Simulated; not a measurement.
Computed with an electronic-structure code, DFT PBE, scalar-relativistic, plane waves, PAW. Settings: cutoff 420 eV, Γ-centred meshes spaced at most about 0.3 Å⁻¹, and about 0.25 Å⁻¹ or finer for metals (2π included), Gaussian smearing. No spin polarisation in the final relaxations.

All energies are static (0 K, no zero-point motion). All come from trial cells, and lower structures may exist.

Task: Order these relaxed structures of CuSn2 by energy, lowest first, with the energy over the lowest of them.
A. Space group P-3m1 (No. 164), trigonal, a = 3.650 Å, c = 13.308 Å. Cu has 4 Sn at 2.57–2.61 Å; around Sn on its first site lie 3 Cu at 2.61 Å and 1 Sn at 2.91 Å; around Sn on its second site lie 1 Cu at 2.57 Å and 3 Sn at 3.02 Å.
B. Space group P-6m2 (No. 187), hexagonal, a = 3.424 Å, c = 13.402 Å. Cu has 6 Sn at 2.78–2.79 Å; Sn on a site of symmetry -6m2 has 12 Sn at 3.42 Å; Sn on a site of symmetry 3m has 3 Cu at 2.78 Å and 9 Sn at 3.42 Å; Sn on a second site of symmetry -6m2 is surrounded by 6 Cu at 2.79 Å.

Result: B (0 meV/atom), A (102 meV/atom). Forms: B P-6m2; A P-3m1. Counting all near atoms (those within 1.25 times the shortest distance at each site; a plus sign parts nearer from farther groups; a slash parts the counts of unlike sites): B has Cu 6+6, Sn 12/3+9/6+6; A has Cu 4, Sn 1+3/3+1. Even the lowest lies +0.16 eV/atom against the elements.

Cells relaxed within their symmetry can be saddle points. Some types were kept out of the candidates beforehand, so the set may lack a known form.

Of two of the runs behind this (PBE cell relaxation; inputs of 6 atoms), the shorter took 79 s of wall time and the longer 2.3 min, on one thread of Intel Xeon 6975P-C (Granite Rapids). Launch command: `dft run input.yaml --threads 1 --pin off --max-ram 2560MiB --backend cpu --events-out ev --progress --plain --runs-dir out`. The hosts were shared with other jobs. The program was a development build.
